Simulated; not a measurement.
Computed with an electronic-structure code, DFT PBE, scalar-relativistic, plane waves, PAW. All cells share a 420 eV cutoff and Γ-centred k meshes spaced at most about 0.3 Å⁻¹ (about 0.25 or finer for metals, 2π included). No spin polarisation.

Temperature and zero-point effects are left out.

Two relaxed structures of Mg2CdTe3:

A.

```xyz
12
Lattice="7.4148 0.0000 0.0000 -3.7074 6.4214 0.0000 0.0000 0.0000 6.9453" Properties=species:S:1:pos:R:3 pbc="T T T"
Mg    3.7074    2.1405    3.4726
Mg    0.0000    4.2809    3.4726
Mg    3.7074    2.1405    0.0000
Mg    0.0000    4.2809    0.0000
Cd    0.0000    0.0000    3.4726
Cd    0.0000    0.0000    0.0000
Te   -1.2668    2.1942    1.7363
Te    2.4406    4.2272    1.7363
Te    2.5336    0.0000    1.7363
Te    1.2668    2.1942    5.2089
Te   -2.4406    4.2272    5.2089
Te    4.8812    0.0000    5.2089
```

B.

```xyz
12
Lattice="7.4197 0.0000 0.0000 -3.7099 6.4257 0.0000 0.0000 0.0000 6.9347" Properties=species:S:1:pos:R:3 pbc="T T T"
Mg    0.0000    0.0000    3.4674
Mg    0.0000    0.0000    0.0000
Mg    3.7099    2.1419    0.0000
Mg    0.0000    4.2838    0.0000
Cd    3.7099    2.1419    3.4674
Cd    0.0000    4.2838    3.4674
Te   -1.2216    2.1159    1.6983
Te    2.4883    4.3098    1.6983
Te    2.4432    0.0000    1.6983
Te    1.2216    2.1159    5.2365
Te   -2.4883    4.3098    5.2365
Te    4.9766    0.0000    5.2365
```

Question: Which arrangement of the elements on these sites is preferred, and by what margin?

Answer: They are level within the accuracy (1 meV/atom apart, with B the lower in these runs). The two share one framework of sites and differ in which element sits where. A has Mg and Cd ordered on nickel arsenide sites, space group P6_3/mcm (No. 193), 27.6 Å³/atom and no gap on its mesh; B has Mg and Cd ordered on nickel arsenide sites, space group P-31m (No. 162), 27.6 Å³/atom and a gap of 0.12 eV. Counting Te atoms around Cd and Mg (those within 1.25 times the shortest such distance or 1.15 times the sum of covalent radii), A and B both have Mg 6, Cd 6. Both come from invented guesses.

For metals, differences of a few meV/atom aren't resolved. Spin–orbit coupling, which can matter for Te, is left out. Kohn–Sham gaps at this level usually fall short of measured ones. The missing spin–orbit coupling can work the other way here. Cells relaxed within their symmetry can be saddle points.
